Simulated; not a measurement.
HfBe$_{2}$ with and without relativity

```
Hf Be
1.0
     3.77699    0.00000    0.00000
    -1.88849    3.27097    0.00000
     0.00000    0.00000    3.18786
Hf Be
1 2
Direct
  0.00000 0.00000 0.00000
  0.33333 0.66667 0.50000
  0.66667 0.33333 0.50000
```

The cell comes from a relaxation on PAW files under the same functional, begun from a database entry that needn't be the ground state.

All-electron LAPW under PBE, with a Γ-centred 11×11×11 k mesh, Fermi–Dirac smearing of 0.05 eV, no spin polarisation. The basis error target is 0.5 meV/atom. The same cell is solved at each level of relativity (Schrödinger's equation, the scalar-relativistic one, Dirac's), and each level may then relax the cell.

The elements are taken as Be hcp, Hf hcp, each relaxed on PAW files under the same functional and computed by the same method as the compound; zero-point and thermal terms are left out. Formation energies keep the scalar-relativistic cells of compound and elements, so at the other levels neither side is at rest.

```json
{"level": "scalar-relativistic", "P at the cell (GPa)": "0.00", "gap (eV)": "0.00", "ΔE(formation) at the fixed cells (eV/atom)": "-0.169", "relaxed V (Å³/atom)": "13.13"}
{"level": "non-relativistic", "P at the cell (GPa)": "?", "gap (eV)": "0.00", "ΔE(formation) at the fixed cells (eV/atom)": "?", "relaxed V (Å³/atom)": "13.68"}
{"level": "with spin–orbit coupling", "P at the cell (GPa)": "-0.32", "gap (eV)": "0.00", "ΔE(formation) at the fixed cells (eV/atom)": "-0.172", "relaxed V (Å³/atom)": "–"}
```

Problem. What belongs in the row "non-relativistic", column "ΔE(formation) at the fixed cells (eV/atom)"?

Solution. -0.176.

Problem. What belongs in the row "non-relativistic", column "P at the cell (GPa)"?

Solution. 5.36.

Problem. Does scalar relativity shrink or swell this crystal?

Solution. It shrinks it by 4.0 % in volume against the non-relativistic cell.

Run times: 5 timed runs behind this (inputs of 3 atoms) needed 28 s to 4.5 min of wall time each (median 34 s), on one thread of Arm Neoverse V1. Launch command: `dft run input.yaml --threads 1 --pin off --max-ram 3072MiB --backend cpu --events-out ev --progress --plain --runs-dir out`. The hosts were shared, so the times are rough. The program was a development build.
